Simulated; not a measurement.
# Polymorphs of ScGa₂N₃

These are results of DFT PBE, scalar-relativistic, plane waves, PAW, not measurements. All cells share a 420 eV cutoff and Γ-centred k meshes spaced at most about 0.3 Å⁻¹ (about 0.25 or finer for metals, 2π included). Spin is collinear in cells that carry moments; the others ran without spin or lost their moments.

The zero of energy is the elements' standard structures at the same level (N₂ as a molecule); no fitted shifts are applied.

These are static total energies at zero pressure. The comparison covers the computed candidates alone. Kohn–Sham gaps at this level usually fall short of measured ones. The zero gap of P6/mmm at 11.8 Å³/atom may come from the functional, which often closes small gaps. Another magnetic order may lie lower.

Invented guesses were relaxed alike, and ends that match in structure, energy and magnetic state were merged. ΔE counts from the first row. Coordination counts N atoms around Ga and Sc (those within 1.25 times the shortest such distance or 1.15 times the sum of covalent radii, 1.27 where that leaves under three; a plus sign parts nearer from farther groups; the shortest distance is added where it exceeds 1.18 times the sum of covalent radii). The ends were matched against large subsets of the Crystallography Open Database and the Materials Project, so a missing match doesn't prove that a structure is unreported.

| # | reached from | type and space group | atoms | Å³/atom | coordination | ΔE (meV/atom) | gap on mesh (eV) | moments | in databases |
| --- | --- | --- | --- | --- | --- | --- | --- | --- | --- |
| 1 | Sc and Ga ordered on zinc blende sites | I-4m2 (No. 119) | 6 | 12.7 | Sc 4, Ga 4 | 0 | 1.76 | none | no match |
| 2 | Sc and Ga ordered on rock salt sites | P-3m1 (No. 164) | 6 | 10.3 | Sc 6, Ga 6 | 178 | 1.36 | none | no match |
| 3 | Sc and Ga ordered on rock salt sites | I4/mmm (No. 139) | 6 | 10.4 | Sc 6, Ga 6 | 187 | 0.97 | none | no match |
| 4 | random cell | P6/mmm (No. 191) | 6 | 11.8 | Sc 2+6, Ga 2 | 1111 | 0.00 | none | no match |
| 5 | CeGa2Ni3 type (Cmmm) | Cmmm (No. 65) | 6 | 13.1 | Sc 2+4, Ga 4 | 1181 | 0.00 | none | no match |
| 6 | EuB2Rh3 type (P6/mmm) | P6/mmm (No. 191) | 6 | 11.7 | Sc 12 from 3.0 Å, Ga 6 | 1344 | 0.00 | none | no match |
| 7 | random cell | P6/mmm (No. 191) | 6 | 17.2 | Sc 12 from 3.5 Å, Ga 3 | 1620 | 0.00 | none | no match |

The lowest: Space group I-4m2 (No. 119), tetragonal, a = 3.300 Å, c = 13.992 Å. Around Sc lie 4 N at 2.08 Å; Ga has 4 N at 1.99 Å; N on a site of symmetry 2mm has 2 Ga at 1.99 Å and 2 Sc at 2.08 Å; around N on a site of symmetry -4m2 lie 4 Ga at 1.99 Å. Its energy over the elements is −0.765 eV/atom. Whether it is stable depends on the other phases of the system, which aren't compared here. An observed structure of this formula, if there is one, may be missing.

```cif
data_structure
_symmetry_space_group_name_H-M 'I-4m2'
_symmetry_Int_Tables_number 119
_cell_length_a 3.3002
_cell_length_b 3.3002
_cell_length_c 13.9923
_cell_angle_alpha 90.000
_cell_angle_beta 90.000
_cell_angle_gamma 90.000
_cell_volume 152.40
loop_
_atom_site_label
_atom_site_type_symbol
_atom_site_symmetry_multiplicity
_atom_site_Wyckoff_symbol
_atom_site_fract_x
_atom_site_fract_y
_atom_site_fract_z
_atom_site_occupancy
Sc1 Sc 2 b 0.50000 0.50000 0.00000 1
Ga1 Ga 4 e 0.50000 0.50000 0.32940 1
N1 N 4 f 0.50000 0.00000 0.40928 1
N2 N 2 c 0.00000 0.50000 0.25000 1
```

The second: Space group P-3m1 (No. 164), trigonal, a = 3.098 Å, c = 7.453 Å. Sc has 6 N at 2.21 Å, 6 Ga at 3.07 Å and 6 Sc at 3.10 Å; around Ga lie 6 N at 2.15–2.17 Å, 9 Ga at 3.04–3.10 Å and 3 Sc at 3.07 Å; around N on a site of symmetry 3m lie 3 Ga at 2.15 Å and 3 Sc at 2.21 Å; around N on a site of symmetry -3m lie 6 Ga at 2.17 Å. Counting N atoms around Ga and Sc, the first has Sc 4, Ga 4 and the second has Sc 6, Ga 6. Shaken at random and relaxed again, row 1 came back. Shaken at random and relaxed again, row 2 came back. Cells without such a test can be saddle points.

```yaml
crystal:
  lattice:
    - [3.09835, 0.00000, 0.00000]
    - [-1.54917, 2.68325, 0.00000]
    - [0.00000, 0.00000, 7.45315]
  atoms:
    - { symbol: Sc, position: [0.00000, 0.00000, 0.00000] }
    - { symbol: Ga, position: [0.33333, 0.66667, 0.66502] }
    - { symbol: Ga, position: [0.66667, 0.33333, 0.33498] }
    - { symbol: N, position: [0.66667, 0.33333, 0.82586] }
    - { symbol: N, position: [0.00000, 0.00000, 0.50000] }
    - { symbol: N, position: [0.33333, 0.66667, 0.17414] }
```

Some candidate types were left out of the draw beforehand, so a known form may be missing.
